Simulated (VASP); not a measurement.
Wanted: the native input for a VASP 6.6.1 run.

| Property | Result |
| --- | --- |
| Task | single point |
| Functional | PBE |
| Potentials or basis | VASP PAW PBE potentials, release 64 (Se, In_d) |
| Cutoff | 520 eV |
| k mesh | 5 × 5 × 5 |
| Occupations | gaussian, width 0.0242 eV |
| Spin | no spin polarisation |
| Dipole correction | no |
| Further INCAR settings | ALGO = Normal; EDIFF = 1e-07; NBANDS = 23 |

The structure of In2Se lies in POSCAR:

```
In2Se
1.0
    0.0000000000      3.6796865187      3.6796865187
    3.6796865187      0.0000000000      3.6796865187
    3.6796865187      3.6796865187      0.0000000000
Se In
1 2
Direct
    0.0000000000      0.0000000000      0.0000000000
    0.2500000000      0.2500000000      0.2500000000
    0.7500000000      0.7500000000      0.7500000000
```

The cell was built by a generator and needn't be a form met in nature.

The input as run:

INCAR

```
SYSTEM = In2Se
  PREC = Accurate
  ENCUT = 520
  EDIFF = 1E-7
  ISMEAR = 0
  SIGMA = 0.0242
  LREAL = .False.
  LASPH = .True.
  NELM = 100
  ALGO = Normal
  ISIF = 2
  LWAVE = .False.
  LCHARG = .False.
  GGA = PE
  NBANDS = 23
```

KPOINTS

```
regular mesh
0
Gamma
  5 5 5
  0 0 0
```

Potentials or basis: VASP PAW PBE potentials, release 64 (Se, In_d).

The run is started by

```bash
$ cat potpaw_PBE.64/Se/POTCAR potpaw_PBE.64/In_d/POTCAR > POTCAR
$ mpirun -np 1 vasp_std > vasp.out
```

It gave:

The pressure is 0.0 GPa. The band gap on the k mesh is 0.28 eV, indirect (least direct gap 0.41 eV).

Caveat: spin-orbit coupling is left out, which moves the levels of the heavy elements; an odd mesh through Γ misses points on the zone boundary, where band edges often lie.

Run time: 29 s on 1 thread of Intel(R) Xeon(R) Platinum 8259CL CPU @ 2.50GHz (Skylake/Cascade Lake), on a shared host, peak memory 0.24 GiB.
